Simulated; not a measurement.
BaO2 in the CaC2-type structure

Level of theory: DFT, PBEsol, scalar-relativistic, no spin polarisation; plane waves to 420 eV with PAW datasets, 12×12×12 k-mesh. The datasets are the program's generated set soft_2.

```xyz
3
Lattice="-1.8868 1.8868 3.3773 1.8868 -1.8868 3.3773 1.8868 1.8868 -3.3773" Properties=species:S:1:pos:R:3 pbc="T T T"
Ba    0.0000    0.0000    0.0000
O     0.0000    0.0000    2.6427
O     0.0000    0.0000    4.1119
```

The start was a prototype's sites filled with these elements; the Crystallography Open Database holds the compound in this structure.

Q: What is the high-frequency dielectric tensor ε∞ (density-functional perturbation theory, local fields included)?

A: 
```
3.59 0.00 0.00
0.00 3.59 0.00
0.00 0.00 3.85
```

Q: What is the static dielectric tensor, the lattice's part included?

A: 
```
16.79  0.00  0.00
 0.00 16.79  0.00
 0.00  0.00 14.88
```

Q: Give the Born effective charges (a third of the trace, site by site).

A: Ba 2.92; O -1.46 e.

Q: List the optical modes at the zone centre without the LO–TO term, with degeneracy and infrared intensity.

A: 
```
ω (cm⁻¹)  degeneracy  IR intensity ((D/Å)²/u)
     161           2                    15.47
     164           2                     0.00
     171           1                     7.26
     916           1                     0.00
```

Q: Where do the optical modes lie for q → 0 along (0.00, 0.00, 1.00), with the long-range field?

A: 161 (×2), 164 (×2), 336, 916 cm⁻¹.

Q: Where do the optical modes lie for q → 0 along (0.00, 1.00, 0.00), with the long-range field?

A: 161, 164 (×2), 171, 349, 916 cm⁻¹.

Q: Sketch the imaginary part of the dielectric function for independent particles (no excitons, no local fields), averaged over directions.

A: On a grid of 0.25 eV up to 12 eV it peaks at 8.50 eV with ε2 = 8.9; the gap on the mesh is 2.06 eV, and the smallest direct one, where absorption can begin, 2.06 eV.
(ħω (eV), ε2): (0.00, 0.00), (0.50, 0.00), (1.00, 0.00), (1.50, 0.00), (2.00, 0.00), (2.50, 0.01), (3.00, 0.01), (3.50, 0.04), (4.00, 0.52), (4.50, 0.32), (5.00, 0.23), (5.50, 1.15), (6.00, 2.34), (6.50, 5.15), (7.00, 1.66), (7.50, 3.24), (8.00, 4.20), (8.50, 8.92), (9.00, 4.17), (9.50, 4.32), (10.00, 4.91), (10.50, 4.40), (11.00, 4.02), (11.50, 2.59), (12.00, 1.88)

The principal values of ε∞, 3.59, 3.85, give refractive indices of 1.89, 1.96 below the gap, so the crystal is birefringent.

Semilocal functionals make the gap too small and so ε∞ somewhat too large. Spin–orbit coupling, which matters for such heavy elements, is left out.

Wall time of the runs: PBEsol single point (3 atoms), 17 s; PBEsol phonon run, 77 s. They ran on 4 threads of Arm Neoverse V2. Launch command: `dft run input.yaml --threads 4 --pin off --max-ram 8192MiB --backend cpu --events-out ev --progress --plain --runs-dir out`. The times give a sense of scale, and aren't a controlled comparison. The hosts were shared, so the times are rough. The program was a development build.
